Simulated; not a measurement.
# VO: the cost of one run

Computed with an electronic-structure code (DFT PBE+U (U = 3 eV, J = 0.9 eV on V d), plane waves, PAW, unless a step's input says otherwise).

## 1. The system as given

It takes space group Fm-3m (No. 225, cubic). Conventional cell: a = 4.071 Å, b = 4.071 Å, c = 4.071 Å, α = 90.00°, β = 90.00°, γ = 90.00°. Around V (site symmetry m-3m) lie 6 O at 2.04 Å. O (site symmetry m-3m) has 6 V at 2.04 Å as nearest neighbours.

Structure file:

```cif
data_structure
_symmetry_space_group_name_H-M 'Fm-3m'
_symmetry_Int_Tables_number 225
_cell_length_a 4.0710
_cell_length_b 4.0710
_cell_length_c 4.0710
_cell_angle_alpha 90.000
_cell_angle_beta 90.000
_cell_angle_gamma 90.000
_cell_volume 67.47
loop_
_atom_site_label
_atom_site_type_symbol
_atom_site_symmetry_multiplicity
_atom_site_Wyckoff_symbol
_atom_site_fract_x
_atom_site_fract_y
_atom_site_fract_z
_atom_site_occupancy
V1 V 4 b 0.50000 0.00000 0.00000 1
O1 O 4 a 0.00000 0.00000 0.00000 1
```

An earlier series on this cell reached its lowest free state from «ferromagnetic start, free, natural orbitals of the symmetric run filled by rank», perhaps among other starts.

## 2. Spin-orbit coupling, direction held

Input file input.yaml:

```yaml
crystal:
  lattice:
    - [0.0, 2.0354995, 2.0354995]
    - [2.0354995, 0.0, 2.0354995]
    - [2.0354995, 2.0354995, 0.0]
  atoms:
    - { symbol: V, position: [0.5, 0.5, 0.5], spin: 3.0, spin_axis: [0.57735, 0.57735, 0.57735] }
    - { symbol: O, position: [0.0, 0.0, 0.0] }
basis:
  ecutwfc: 420
  ecutrho_ratio: 4
kpoints:
  mp_grid: { grid: [8, 8, 8] }
hamiltonian:
  xc: pbe
  hubbard:
    sites:
      - { site: 0, l: d, u: 3.0, j: 0.9, starting_ns: [{ occupation_matrix: s0 }] }
    occupation_matrices:
      s0:
        spinor_matrix:
          - [[0.02, 0.0], [0.0, 0.0], [0.0, 0.0], [0.0, 0.0], [0.0, 0.0], [0.0, 0.0], [0.0, 0.0], [0.0, 0.0], [0.0, 0.0], [0.0, 0.0]]
          - [[0.0, 0.0], [0.76924, 0.0], [0.0, 0.0], [0.0, 0.0], [0.0, 0.0], [0.0, 0.0], [0.27424, -0.27424], [0.0, 0.0], [0.0, 0.0], [0.0, 0.0]]
          - [[0.0, 0.0], [0.0, 0.0], [0.76924, 0.0], [0.0, 0.0], [0.0, 0.0], [0.0, 0.0], [0.0, 0.0], [0.27424, -0.27424], [0.0, 0.0], [0.0, 0.0]]
          - [[0.0, 0.0], [0.0, 0.0], [0.0, 0.0], [0.02, 0.0], [0.0, 0.0], [0.0, 0.0], [0.0, 0.0], [0.0, 0.0], [0.0, 0.0], [0.0, 0.0]]
          - [[0.0, 0.0], [0.0, 0.0], [0.0, 0.0], [0.0, 0.0], [0.76924, 0.0], [0.0, 0.0], [0.0, 0.0], [0.0, 0.0], [0.0, 0.0], [0.27424, -0.27424]]
          - [[0.0, 0.0], [0.0, 0.0], [0.0, 0.0], [0.0, 0.0], [0.0, 0.0], [0.02, 0.0], [0.0, 0.0], [0.0, 0.0], [0.0, 0.0], [0.0, 0.0]]
          - [[0.0, 0.0], [0.27424, 0.27424], [0.0, 0.0], [0.0, 0.0], [0.0, 0.0], [0.0, 0.0], [0.22076, 0.0], [0.0, 0.0], [0.0, 0.0], [0.0, 0.0]]
          - [[0.0, 0.0], [0.0, 0.0], [0.27424, 0.27424], [0.0, 0.0], [0.0, 0.0], [0.0, 0.0], [0.0, 0.0], [0.22076, 0.0], [0.0, 0.0], [0.0, 0.0]]
          - [[0.0, 0.0], [0.0, 0.0], [0.0, 0.0], [0.0, 0.0], [0.0, 0.0], [0.0, 0.0], [0.0, 0.0], [0.0, 0.0], [0.02, 0.0], [0.0, 0.0]]
          - [[0.0, 0.0], [0.0, 0.0], [0.0, 0.0], [0.0, 0.0], [0.27424, 0.27424], [0.0, 0.0], [0.0, 0.0], [0.0, 0.0], [0.0, 0.0], [0.22076, 0.0]]
    ns_hold: { iters: 8 }
scf:
  occupations: { method: gaussian, width: 0.05 }
  lower_state_search: "off"
  max_iter: 150
output:
  forces: true
  stress: true
  eigenvalues: true
  populations: true
  hubbard: { sites: [{ site: 0, l: d }] }
magnetization:
  noncollinear: true
  spin_orbit: true
  spin_locking: { lock_directions: true }
```

The typed matrices are held for 8 cycles. The lock stays on to the end, so the result is a constrained state. This run includes spin–orbit coupling.

Run with:

```console
dft run input.yaml --threads 2 --pin off --max-ram 3072MiB --backend cpu --events-out ev --progress --plain --runs-dir out
```

Q: Estimate wall time and peak memory on 2 threads of Intel Xeon 6975P-C (Granite Rapids), shared host.

About 11 s, with a peak of 0.53 GiB.
